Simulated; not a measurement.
Structure: AlGa3P4, ordered on the zincblende lattice (P-43m) with 8 atoms a cell, at its r2SCAN minimum. Space group P-43m (No. 215), cubic; a = 5.459 Å in the conventional setting, 20.33 Å³ an atom. Al has 4 P at 2.36 Å; P has 1 Al at 2.36 Å and 3 Ga at 2.36 Å; Ga has 4 P at 2.36 Å.

```xyz
8
Lattice="5.4589 0.0000 0.0000 0.0000 5.4589 0.0000 0.0000 0.0000 5.4589" Properties=species:S:1:pos:R:3 pbc="T T T"
Al    0.0000    0.0000    0.0000
P     1.3647    1.3647    1.3647
Ga    2.7294    2.7294    0.0000
P     4.0942    4.0942    1.3647
Ga    2.7294    0.0000    2.7294
P     4.0942    1.3647    4.0942
Ga    0.0000    2.7294    2.7294
P     1.3647    4.0942    4.0942
```

4 runs of a PAW code on this cell differ in the functional (and in the settings that go with it). Levels are in eV from each run's valence top; v1 is the last filled band, c1 the first empty one.

Run A, mean stress +2.2 GPa (compression positive):

| point | v4 | v3 | v2 | v1 | c1 | c2 |
| --- | --- | --- | --- | --- | --- | --- |
| Γ | -2.50 | 0.00 | 0.00 | 0.00 | 1.67 | 1.67 |
| X | -1.63 | -1.63 | -1.49 | -1.49 | 2.26 | 2.43 |
| M | -1.13 | -1.10 | -1.10 | -1.04 | 3.13 | 3.29 |

Run B, mean stress 0.0 GPa (compression positive):

| point | v4 | v3 | v2 | v1 | c1 | c2 |
| --- | --- | --- | --- | --- | --- | --- |
| Γ | -2.61 | 0.00 | 0.00 | 0.00 | 1.94 | 1.94 |
| X | -1.70 | -1.70 | -1.55 | -1.55 | 2.55 | 2.72 |
| M | -1.18 | -1.15 | -1.15 | -1.08 | 3.50 | 3.65 |

Run C, mean stress +0.3 GPa (compression positive):

| point | v4 | v3 | v2 | v1 | c1 | c2 |
| --- | --- | --- | --- | --- | --- | --- |
| Γ | -2.79 | 0.00 | 0.00 | 0.00 | 2.97 | 2.97 |
| X | -1.80 | -1.80 | -1.65 | -1.65 | 3.69 | 3.85 |
| M | -1.24 | -1.23 | -1.23 | -1.14 | 4.69 | 4.85 |

Run D, mean stress +0.5 GPa (compression positive):

| point | v4 | v3 | v2 | v1 | c1 | c2 |
| --- | --- | --- | --- | --- | --- | --- |
| Γ | -2.75 | 0.00 | 0.00 | 0.00 | 2.31 | 2.31 |
| X | -1.77 | -1.77 | -1.62 | -1.62 | 3.03 | 3.19 |
| M | -1.21 | -1.20 | -1.20 | -1.12 | 4.01 | 4.18 |

Q: Match the runs to PBE, r2SCAN, HSE06, PBE0.

A: A is PBE, B is r2SCAN, C is PBE0, D is HSE06. In order of the gap: PBE 1.62, r2SCAN 1.88, HSE06 2.29, PBE0 2.95 eV.

These are computed values for a spin-unpolarised cell that may be hypothetical; none is a measurement.

The stress of a hybrid is loosely converged in these runs.

The meshes of the hybrids are coarse, so their gaps aren't converged to the digits shown.

Wall time of the runs with 8 atoms in the input: PBE band structure, 2.3 s; r2SCAN single point, 2.7 s; PBE relaxation, 3.5 s; r2SCAN relaxation, 5.3 s; PBE0 single point, 42 s; HSE06 single point, 42 s. They ran on 4 threads of AMD EPYC 9R45 (Zen 5). Launch command: `dft run input.yaml --threads 4 --pin off --max-ram 6451MiB --backend cpu --events-out ev --progress --plain --runs-dir out`. The times give a sense of scale, and aren't a controlled comparison. The hosts were shared, so the times are rough. The program was a development build.
